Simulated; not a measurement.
# Pressure against volume in KTi4Zn2

It was reached by relaxing an invented guess, and it needn't be the stable form of this composition.

Computed with an electronic-structure code, DFT PBE, scalar-relativistic, plane waves, PAW. Settings of the last relaxation (7-atom cell): 420 eV, 8×8×4 k points, Gaussian smearing of 0.10 eV, no spin polarisation.

```
K Ti Zn
1.0
     3.86349    0.00000    0.00000
     0.00000    3.86349    0.00000
     0.00000    0.00000   10.82995
K Ti Zn
1 4 2
Cartesian
  0.0000 0.0000 0.1307
  0.0000 0.0000 5.4517
  1.9317 1.9317 5.4588
  0.0000 1.9317 7.4775
  1.9317 0.0000 7.4775
  0.0000 1.9317 3.3010
  1.9317 0.0000 3.3010
```

The cell was set to several volumes, with shape and atoms relaxed at each where symmetry leaves them free. Pressure is positive in compression, and energies count from the lowest row. No row has a gap on its mesh.

```csv
row,V (Å³/atom),P (GPa),ΔE (meV/atom)
1,20.322,5.52,41.8
2,21.015,?,?
3,21.708,2.30,9.1
4,22.401,1.06,2.1
5,23.093,0.00,0.0
6,23.786,-0.91,2.0
7,24.479,-1.64,7.4
8,25.403,-2.34,18.9
```

Task: Find B = −V·ΔP/ΔV from rows 4 and 6 and from rows 1 and 3, and from the two its slope B′ and its value B0 at zero pressure.

Result: Rows 4 and 6 give −(22.401 + 23.786)/2 × (-0.91 − (1.06))/(23.786 − 22.401) = 32.8 GPa at a mean pressure of 0.08 GPa. Rows 1 and 3 give −(20.322 + 21.708)/2 × (2.30 − (5.52))/(21.708 − 20.322) = 48.8 GPa at a mean pressure of 3.91 GPa. So B′ = (48.8 − 32.8)/(3.91 − (0.08)) = 4.18 and B0 = 32.8 − 4.18 × (0.08) = 32.5 GPa. A third-order Birch–Murnaghan fit to all the energies gives B0 = 31.4 GPa and B′ = 5.1.

Task: Estimate the pressure and energy of row 2.

Result: From row 5, V0 = 23.093 × (1 + (0.00)/32.5) = 23.093 Å³/atom. Murnaghan's form P = (B0/B′)·[(V0/V)^B′ − 1] gives (32.5/4.18) × [(23.093/21.015)^4.18 − 1] = 3.76 GPa; the computed pressure is 3.77 GPa, so the estimate is off by -0.01 GPa. The work of compression from row 3, with the mean of the two pressures, gives ΔE = 9.1 + (3.76 + 2.30)/2 × (21.708 − 21.015)/160.2 × 1000 = 22.2 meV/atom (1 eV/Å³ = 160.2 GPa); the computed value is 21.9 meV/atom.

All volumes keep the k mesh of the relaxed cell. Symmetry constrained the relaxation, so the result can be a saddle point.

Wall-clock times with 7 atoms in the input, where recorded: PBE cell relaxation (2 runs), 47 s to 1.8 min each; PBE fixed-volume relaxation (7 runs), 81 s to 2 min each. They ran on one thread of Intel Xeon 6975P-C (Granite Rapids). Launch command: `dft run input.yaml --threads 1 --pin off --max-ram 2560MiB --backend cpu --events-out ev --progress --plain --runs-dir out`. Each time covers all that its run computed. The hosts were shared, and the program was a development build.
